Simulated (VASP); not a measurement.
# NaF in VASP: a series of runs

Runs on NaF. Level: PBE. Tasks: work function.

Everything below comes from runs of VASP 6.6.1. Logs are shortened: lines on timing, memory, paths and dates and some standing lists are left out, and cuts for length are marked.

## Step 1: Starting point

The cell holds a slab with vacuum, 16 atoms: a = 3.319 Å, b = 4.694 Å, c = 25.617 Å, α = 90.00°, β = 90.00°, γ = 90.00°.

The cell was built by a generator and needn't be a form met in nature.

## Step 2: Work function, PBE

Input file INCAR:

```
PREC = Accurate
ENCUT = 520
EDIFF = 1E-6
ISMEAR = 0
SIGMA = 0.03
LREAL = F
LASPH = T
NELM = 100
ALGO = Fast
ISIF = 2
LWAVE = F
LCHARG = T
LDIPOL = T
IDIPOL = 3
DIPOL = 0.5 0.5 0.500
GGA = PE
LVHAR = T
LVACPOTAV = T
KPAR = 4
```

Input file KPOINTS:

```
regular mesh
0
Gamma
  8 6 1
```

Input file POSCAR:

```
NaF
1.0
    3.3190602400      0.0000000000      0.0000000000
    0.0000000000      4.6938600000      0.0000000000
    0.0000000000      0.0000000000     25.6167459100
Na F
8 8
Direct
    0.0000000000      0.0000000000      0.2732587500
    0.5000000000      0.5000000000      0.3380436600
    0.0000000000      0.0000000000      0.4028246100
    0.5000000000      0.5000000000      0.4676095200
    0.0000000000      0.0000000000      0.5323904800
    0.5000000000      0.5000000000      0.5971753900
    1.0000000000      0.0000000000      0.6619563400
    0.5000000000      0.5000000000      0.7267412500
    0.0000000000      0.5000000000      0.2732587500
    0.5000000000      0.0000000000      0.3380436600
    0.0000000000      0.5000000000      0.4028246100
    0.5000000000      0.0000000000      0.4676095200
    0.0000000000      0.5000000000      0.5323904800
    0.5000000000      0.0000000000      0.5971753900
    1.0000000000      0.5000000000      0.6619563400
    0.5000000000      0.0000000000      0.7267412500
```

Potentials or basis: VASP PAW PBE potentials, release 64 (Na_pv, F).

Run with:

```
$ cat potpaw_PBE.64/Na_pv/POTCAR potpaw_PBE.64/F/POTCAR > POTCAR
$ mpirun -np 4 vasp_std > vasp.out
```

OUTCAR:

```text
PREC = Accurate
   ENCUT = 520
   EDIFF = 1E-6
   ISMEAR = 0
   LREAL = F
   LASPH = T
   NELM = 100
   ISIF = 2
   GGA = PE

 ion  position               nearest neighbor table
   1  0.000  0.000  0.273-   9 2.35   9 2.35  10 2.35  10 2.35
   2  0.500  0.500  0.338-  11 2.35  11 2.35  10 2.35  10 2.35   9 2.35   9 2.35
   3  0.000  0.000  0.403-  10 2.35  10 2.35  11 2.35  11 2.35  12 2.35  12 2.35
   4  0.500  0.500  0.468-  13 2.35  13 2.35  12 2.35  12 2.35  11 2.35  11 2.35
   5  0.000  0.000  0.532-  12 2.35  12 2.35  13 2.35  13 2.35  14 2.35  14 2.35
   6  0.500  0.500  0.597-  15 2.35  15 2.35  14 2.35  14 2.35  13 2.35  13 2.35
   7  0.000  0.000  0.662-  14 2.35  14 2.35  15 2.35  15 2.35  16 2.35  16 2.35
   8  0.500  0.500  0.727-  16 2.35  16 2.35  15 2.35  15 2.35
   9  0.000  0.500  0.273-   1 2.35   1 2.35   2 2.35   2 2.35
  10  0.500  0.000  0.338-   3 2.35   3 2.35   2 2.35   2 2.35   1 2.35   1 2.35
  11  0.000  0.500  0.403-   2 2.35   2 2.35   3 2.35   3 2.35   4 2.35   4 2.35
  12  0.500  0.000  0.468-   5 2.35   5 2.35   4 2.35   4 2.35   3 2.35   3 2.35
  13  0.000  0.500  0.532-   4 2.35   4 2.35   5 2.35   5 2.35   6 2.35   6 2.35
  14  0.500  0.000  0.597-   7 2.35   7 2.35   6 2.35   6 2.35   5 2.35   5 2.35
  15  0.000  0.500  0.662-   6 2.35   6 2.35   7 2.35   7 2.35   8 2.35   8 2.35
  16  0.500  0.000  0.727-   8 2.35   8 2.35   7 2.35   7 2.35

  LATTYP: Found a simple orthorhombic cell.
 ALAT       =     3.3190602400
 B/A-ratio  =     1.4142135606
 C/A-ratio  =     7.7180720016

  Lattice vectors:

 A1 = (   3.3190602400,   0.0000000000,   0.0000000000)
 A2 = (   0.0000000000,   4.6938600000,   0.0000000000)
 A3 = (   0.0000000000,   0.0000000000,  25.6167459100)

Analysis of symmetry for initial positions (statically):
=====================================================================
 Subroutine PRICEL returns:
 Original cell was already a primitive cell.

 Routine SETGRP: Setting up the symmetry group for a
 simple orthorhombic supercell.

 Subroutine GETGRP returns: Found  8 space group operations
 (whereof  4 operations were pure point group operations)
 out of a pool of  8 trial point group operations.

The static configuration has the point symmetry C_2v.
 The point group associated with its full space group is D_2h.

Analysis of symmetry for dynamics (positions and initial velocities):
=====================================================================
 Subroutine PRICEL returns:
 Original cell was already a primitive cell.

 Routine SETGRP: Setting up the symmetry group for a
 simple orthorhombic supercell.

 Subroutine GETGRP returns: Found  8 space group operations
 (whereof  4 operations were pure point group operations)
 out of a pool of  8 trial point group operations.

The dynamic configuration has the point symmetry C_2v.
 The point group associated with its full space group is D_2h.

 Subroutine INISYM returns: Found  8 space group operations
 (whereof  4 operations are pure point group operations),
 and found     1 'primitive' translations

----------------------------------------------------------------------------------------

                                     Primitive cell

  volume of cell :     399.0885

  direct lattice vectors                    reciprocal lattice vectors
     3.319060240  0.000000000  0.000000000     0.301290103  0.000000000  0.000000000
     0.000000000  4.693860000  0.000000000     0.000000000  0.213044275  0.000000000
     0.000000000  0.000000000 25.616745910     0.000000000  0.000000000  0.039036964

  length of vectors
     3.319060240  4.693860000 25.616745910     0.301290103  0.213044275  0.039036964

  position of ions in fractional coordinates (direct lattice)
     0.000000000  0.000000000  0.273258750
     0.500000000  0.500000000  0.338043660
     0.000000000  0.000000000  0.402824610
     0.500000000  0.500000000  0.467609520
     0.000000000  0.000000000  0.532390480
     0.500000000  0.500000000  0.597175390
[... 8 lines left out ...]
     0.000000000  0.500000000  0.661956340
     0.500000000  0.000000000  0.726741250

  ion indices of the primitive-cell ions
   primitive index   ion index
                 1           1
                 2           2
                 3           3
                 4           4
                 5           5
                 6           6
[... 8 lines left out ...]
                15          15
                16          16

----------------------------------------------------------------------------------------

 KPOINTS: regular mesh

Automatic generation of k-mesh.
 Grid dimensions read from file:
 generate k-points for:    8    6    1

 Generating k-lattice:

  Cartesian coordinates                     Fractional coordinates (reciprocal lattice)
     0.037661263  0.000000000  0.000000000     0.125000000  0.000000000  0.000000000
     0.000000000  0.035507379  0.000000000     0.000000000  0.166666667  0.000000000
     0.000000000  0.000000000  0.039036964     0.000000000  0.000000000  1.000000000

  Length of vectors
     0.037661263  0.035507379  0.039036964

  Shift w.r.t. Gamma in fractional coordinates (k-lattice)
     0.000000000  0.000000000  0.000000000

 Subroutine IBZKPT returns following result:
 ===========================================

 Found     20 irreducible k-points:

 Following reciprocal coordinates:
            Coordinates               Weight
  0.000000  0.000000  0.000000      1.000000
  0.125000  0.000000  0.000000      2.000000
  0.250000  0.000000  0.000000      2.000000
  0.375000  0.000000  0.000000      2.000000
  0.500000  0.000000  0.000000      1.000000
  0.000000  0.166667  0.000000      2.000000
[... 12 lines left out ...]
  0.375000  0.500000  0.000000      2.000000
  0.500000  0.500000  0.000000      1.000000
   k-points           NKPTS =     20   k-points in BZ     NKDIM =     20   number of bands    NBANDS=     67
   number of dos      NEDOS =    301   number of ions     NIONS =     16
   total plane-waves  NPLWV = 193536
   dimension x,y,z NGX =    28 NGY =   36 NGZ =  192
   dimension x,y,z NGXF=    56 NGYF=   72 NGZF=  384
   ions per type =               8   8
   NGX,Y,Z   is equivalent  to a cutoff of  14.02, 12.75, 12.46 a.u.
   NGXF,Y,Z  is equivalent  to a cutoff of  28.05, 25.50, 24.92 a.u.
 SYSTEM =  unknown system
   PREC   = accura    normal or accurate (medium, high low for compatibility)
   ISTART =      0    job   : 0-new  1-cont  2-samecut
   ICHARG =      2    charge: 1-file 2-atom 10-const
   ISPIN  =      1    spin polarized calculation?
   LNONCOLLINEAR =      F non collinear calculations
   LSORBIT =      F    spin-orbit coupling
   LASPH  =      T    aspherical Exc in radial PAW
   ENCUT  =  520.0 eV  38.22 Ry    6.18 a.u.   6.17  8.73 47.63*2*pi/ulx,y,z
   NELM   =    100;   NELMIN=  2; NELMDL= -5     # of ELM steps
   EDIFF  = 0.1E-05   stopping-criterion for ELM
   LREAL  =      F    real-space projection
   EDIFFG = 0.1E-04   stopping-criterion for IOM
   NSW    =      0    number of steps for IOM
   IBRION =     -1    ionic relax: 0-MD 1-quasi-New 2-CG
   NFREE  =      0    steps in history (QN), initial steepest desc. (CG)
   ISIF   =      2    stress and relaxation
   ISYM   =      2    0-nonsym 1-usesym 2-fastsym
   POTIM  = 0.5000    time-step for ionic-motion
   TEBEG  =    0.0;   TEEND  =   0.0 temperature during run
   PSTRESS=    0.0 pullay stress
   NELECT =     112.0000    total number of electrons
   NUPDOWN=      -1.0000    fix difference up-down
   EMIN   =  10.00;   EMAX   =-10.00  energy-range for DOS
   EFERMI =   0.00;   METHOD = LEGACY
   ISMEAR =     0;   SIGMA  =   0.03  broadening in eV -4-tet -1-fermi 0-gaus
   EFERMI_NEDOS =   21; number of points for ismear=-14 and -15
   IALGO  =     68    algorithm
   IMIX   =      4    mixing-type and parameters
     AMIX     =   0.40;   BMIX     =  1.00
     AMIX_MAG =   1.60;   BMIX_MAG =  1.00
  volume/ion in A,a.u.               =      24.94       168.32
  Fermi-wavevector in a.u.,A,eV,Ry     =   1.071826  2.025458 15.630532  1.148812
  Thomas-Fermi vector in A             =   2.207578
   LORBIT       =      0    0 simple, 1 ext, 2 COOP (PROOUT), +10 PAW based schemes
   GGA     = PE    functional components
   LHFCALC =     F    Hartree Fock is set to
   AEXX    =    0.0000 exact exchange contribution
   IVDW    =     0    specifies the selected vdW correction
   LEPSILON=     F    determine dielectric tensor
   LRPA    =     F    only Hartree local field effects (RPA)
 non-spin polarized calculation
 RMM-DIIS sequential band-by-band and
 Gauss-broadening in eV      SIGMA  =   0.03
  energy-cutoff  :      520.00
  volume of cell :      399.09
 maximum number of plane-waves:     10806
 NGX is ok and might be reduce to    28
   NGX = 13   NGY = 17   NGZ = 95

 dipolmoment           0.000000      0.000000      0.000000 electrons x Angstroem

 number of electron     112.0000070 magnetization

 dipolmoment           0.000000      0.000000     -0.000000 electrons x Angstroem

 Free energy of the ion-electron system (eV)
  ---------------------------------------------------
  ext. energy  EPLUGINS =         0.00000000
  ---------------------------------------------------
  free energy    TOTEN  =       -67.29340976 eV

  energy without entropy =      -67.29340976  energy(sigma->0) =      -67.29340976

 E-fermi :  -3.5008     XC(G=0):  -5.1200

 val. band max:       -3.6529105099   @ k =   0.0000   0.0000   0.0000
 cond. band min:       0.9578940331   @ k =   0.0000   0.0000   0.0000
 fundamental gap:      4.6108045430
 Fermi energy:        -3.5007932540

 k-point     1 :       0.0000    0.0000    0.0000
  band No.  band energies     occupation
      1     -24.6553      2.00000
      2     -24.6553      2.00000
      3     -24.5571      2.00000
      4     -24.5571      2.00000
      5     -24.4595      2.00000
      6     -24.4595      2.00000
[... 59 lines left out ...]
     66       8.5081      0.00000
     67       8.6287      0.00000
[... 1328 lines left out ...]
     66       8.0822      0.00000
     67       8.1100      0.00000

------------------------ aborting loop because EDIFF is reached ----------------------------------------

  FORCE on cell =-STRESS in cart. coord.  units (eV):
  Direction    XX          YY          ZZ          XY          YZ          ZX
  --------------------------------------------------------------------------------------
  -------------------------------------------------------------------------------------
  Total        1.2903851     -3.9671566     -1.2370120      0.0000000      0.0000000      0.0000000
  in kB        5.1803689    -15.9265128     -4.9660980      0.0000000      0.0000000      0.0000000
  external PRESSURE =      -5.2374140 kB  Pullay stress =       0.0000000 kB

 VOLUME and BASIS-vectors are now :
 -----------------------------------------------------------------------------
  energy-cutoff  :      520.00
  volume of cell :      399.09
      direct lattice vectors                 reciprocal lattice vectors
     3.319060240  0.000000000  0.000000000     0.301290103  0.000000000  0.000000000
     0.000000000  4.693860000  0.000000000     0.000000000  0.213044275  0.000000000
     0.000000000  0.000000000 25.616745910     0.000000000  0.000000000  0.039036964

 POSITION                                       TOTAL-FORCE (eV/Angst)
 -----------------------------------------------------------------------------------
      0.00000      0.00000      7.00000         0.000000      0.000000      0.319335
      1.65953      2.34693      8.65958         0.000000      0.000000     -0.241247
      0.00000      0.00000     10.31906         0.000000      0.000000      0.019464
      1.65953      2.34693     11.97863         0.000000      0.000000     -0.005448
      0.00000      0.00000     13.63811         0.000000      0.000000      0.005448
      1.65953      2.34693     15.29769         0.000000      0.000000     -0.019464
[... 8 lines left out ...]
      0.00000      2.34693     16.95717         0.000000      0.000000      0.242186
      1.65953      0.00000     18.61675         0.000000      0.000000     -0.077044
 -----------------------------------------------------------------------------------
    total drift:                                0.000000      0.000000      0.000000

  FREE ENERGIE OF THE ION-ELECTRON SYSTEM (eV)
  ---------------------------------------------------
  free  energy   TOTEN  =       -67.2934097607 eV

  energy  without entropy=      -67.2934097607  energy(sigma->0) =      -67.29340976

 vacuum level on the upper side and lower side of the slab         2.301         2.301
```

Run time: 5.1 min. Hardware: 4 MPI ranks of Intel Xeon Platinum 8259CL at 2.50GHz (Skylake/Cascade Lake), shared host; peak memory 0.65 GiB.

Results:

- Free energy: -67.2934 eV
- Largest force: 0.319 eV/Å
- Band gap on the k mesh: 4.61 eV, direct
- Ionisation potential of the upper face: 5.95 eV

Forces on the atoms (eV/Å):
```
Na   0.000  0.000  0.319
Na   0.000  0.000 -0.241
Na   0.000  0.000  0.019
Na   0.000  0.000 -0.005
Na   0.000  0.000  0.005
Na   0.000  0.000 -0.019
Na   0.000  0.000  0.241
Na   0.000  0.000 -0.319
F    0.000  0.000  0.077
F    0.000  0.000 -0.242
F    0.000  0.000  0.041
F    0.000  0.000 -0.010
F    0.000  0.000  0.010
F    0.000  0.000 -0.041
F    0.000  0.000  0.242
F    0.000  0.000 -0.077
```

## Step 3: Work function, PBE

Input file INCAR:

```
ALGO = Normal
DIPOL = 0.5 0.5 0.500
EDIFF = 1E-6
ENCUT = 520
GGA = PE
IDIPOL = 3
ISIF = 2
ISMEAR = 0
KPAR = 4
LASPH = True
LCHARG = True
LDIPOL = True
LREAL = False
LVACPOTAV = True
LVHAR = True
LWAVE = False
NELM = 80
PREC = Accurate
SIGMA = 0.03
```

Input file KPOINTS:

```
k-points
0
Gamma
  8 6 1
```

POSCAR is that of step 2.

Potentials or basis: VASP PAW PBE potentials, release 64 (Na_pv, F).

Run with:

```
$ cat potpaw_PBE.64/Na_pv/POTCAR potpaw_PBE.64/F/POTCAR > POTCAR
$ mpirun -np 4 vasp_std > vasp.out
```

OUTCAR:

```text
EDIFF = 1E-6
   ENCUT = 520
   GGA = PE
   ISIF = 2
   ISMEAR = 0
   LASPH = True
   LREAL = False
   NELM = 80
   PREC = Accurate

 ion  position               nearest neighbor table
   1  0.000  0.000  0.273-   9 2.35   9 2.35  10 2.35  10 2.35
   2  0.500  0.500  0.338-  11 2.35  11 2.35  10 2.35  10 2.35   9 2.35   9 2.35
   3  0.000  0.000  0.403-  10 2.35  10 2.35  11 2.35  11 2.35  12 2.35  12 2.35
   4  0.500  0.500  0.468-  13 2.35  13 2.35  12 2.35  12 2.35  11 2.35  11 2.35
   5  0.000  0.000  0.532-  12 2.35  12 2.35  13 2.35  13 2.35  14 2.35  14 2.35
   6  0.500  0.500  0.597-  15 2.35  15 2.35  14 2.35  14 2.35  13 2.35  13 2.35
   7  0.000  0.000  0.662-  14 2.35  14 2.35  15 2.35  15 2.35  16 2.35  16 2.35
   8  0.500  0.500  0.727-  16 2.35  16 2.35  15 2.35  15 2.35
   9  0.000  0.500  0.273-   1 2.35   1 2.35   2 2.35   2 2.35
[... 1642 lines left out ...]
 -----------------------------------------------------------------------------
  energy-cutoff  :      520.00
  volume of cell :      399.09
      direct lattice vectors                 reciprocal lattice vectors
     3.319060240  0.000000000  0.000000000     0.301290103  0.000000000  0.000000000
     0.000000000  4.693860000  0.000000000     0.000000000  0.213044275  0.000000000
     0.000000000  0.000000000 25.616745910     0.000000000  0.000000000  0.039036964

 POSITION                                       TOTAL-FORCE (eV/Angst)
 -----------------------------------------------------------------------------------
      0.00000      0.00000      7.00000         0.000000      0.000000      0.319327
      1.65953      2.34693      8.65958         0.000000      0.000000     -0.241241
      0.00000      0.00000     10.31906         0.000000      0.000000      0.019453
      1.65953      2.34693     11.97863         0.000000      0.000000     -0.005467
      0.00000      0.00000     13.63811         0.000000      0.000000      0.005467
      1.65953      2.34693     15.29769         0.000000      0.000000     -0.019453
[... 8 lines left out ...]
      0.00000      2.34693     16.95717         0.000000      0.000000      0.242156
      1.65953      0.00000     18.61675         0.000000      0.000000     -0.077090
 -----------------------------------------------------------------------------------
    total drift:                                0.000000      0.000000      0.000000

  FREE ENERGIE OF THE ION-ELECTRON SYSTEM (eV)
  ---------------------------------------------------
  free  energy   TOTEN  =       -67.2934098620 eV

  energy  without entropy=      -67.2934098620  energy(sigma->0) =      -67.29340986

 vacuum level on the upper side and lower side of the slab         2.301         2.301
```

OSZICAR:

```text
N       E                     dE             d eps       ncg     rms          rms(c)
DAV:   1     0.142299284852E+04    0.14230E+04   -0.58073E+04  2840   0.173E+03
DAV:   2     0.131820859952E+03   -0.12912E+04   -0.12397E+04  3048   0.489E+02
DAV:   3    -0.671948501905E+02   -0.19902E+03   -0.19699E+03  3160   0.212E+02
[... 18 lines left out ...]
DAV:  22    -0.672934052481E+02   -0.19534E-04   -0.18375E-06  1919   0.917E-03    0.607E-04
DAV:  23    -0.672934073451E+02   -0.20970E-05   -0.42499E-07  1780   0.503E-03    0.532E-04
DAV:  24    -0.672934084650E+02   -0.11199E-05   -0.11304E-07  1701   0.256E-03    0.465E-04
DAV:  25    -0.672934096282E+02   -0.11632E-05   -0.94555E-08  1654   0.250E-03    0.264E-04
DAV:  26    -0.672934098620E+02   -0.23377E-06   -0.47388E-08  1703   0.162E-03
   1 F= -.67293410E+02 E0= -.67293410E+02  d E =-.177492E-13
```

It took 9 min on 4 MPI ranks of Intel Xeon Platinum 8375C at 2.90GHz (Ice Lake), shared host; peak memory 0.68 GiB.

What came out:

| Quantity | Value |
| --- | --- |
| Free energy | -67.2934 eV |
| Largest force | 0.319 eV/Å |
| Band gap on the k mesh | 4.61 eV, direct |
| Ionisation potential of the upper face | 5.95 eV |

Forces on the atoms (eV/Å):
```
Na   0.000  0.000  0.319
Na   0.000  0.000 -0.241
Na   0.000  0.000  0.019
Na   0.000  0.000 -0.005
Na   0.000  0.000  0.005
Na   0.000  0.000 -0.019
Na   0.000  0.000  0.241
Na   0.000  0.000 -0.319
F    0.000  0.000  0.077
F    0.000  0.000 -0.242
F    0.000  0.000  0.041
F    0.000  0.000 -0.011
F    0.000  0.000  0.011
F    0.000  0.000 -0.041
F    0.000  0.000  0.242
F    0.000  0.000 -0.077
```

Levels at points of the mesh, in eV from the valence-band top:
| k point | band 53 | band 54 | band 55 | band 56 | band 57 | band 58 | band 59 | band 60 |
| --- | --- | --- | --- | --- | --- | --- | --- | --- |
| (0.00, 0.00, 0.00) | -0.48 | -0.45 | 0.00 | 0.00 | 4.61 | 4.65 | 5.75 | 6.26 |
| (0.50, 0.00, 0.00) | -0.56 | -0.56 | -0.33 | -0.33 | 7.98 | 7.98 | 8.21 | 8.21 |
| (0.00, 0.50, 0.00) | -0.41 | -0.41 | -0.02 | -0.02 | 5.97 | 5.97 | 7.12 | 7.12 |
| (0.50, 0.50, 0.00) | -0.64 | -0.64 | -0.35 | -0.35 | 8.40 | 8.40 | 9.41 | 9.41 |

A hybrid or GW would open this gap; PBE tends to underestimate it.
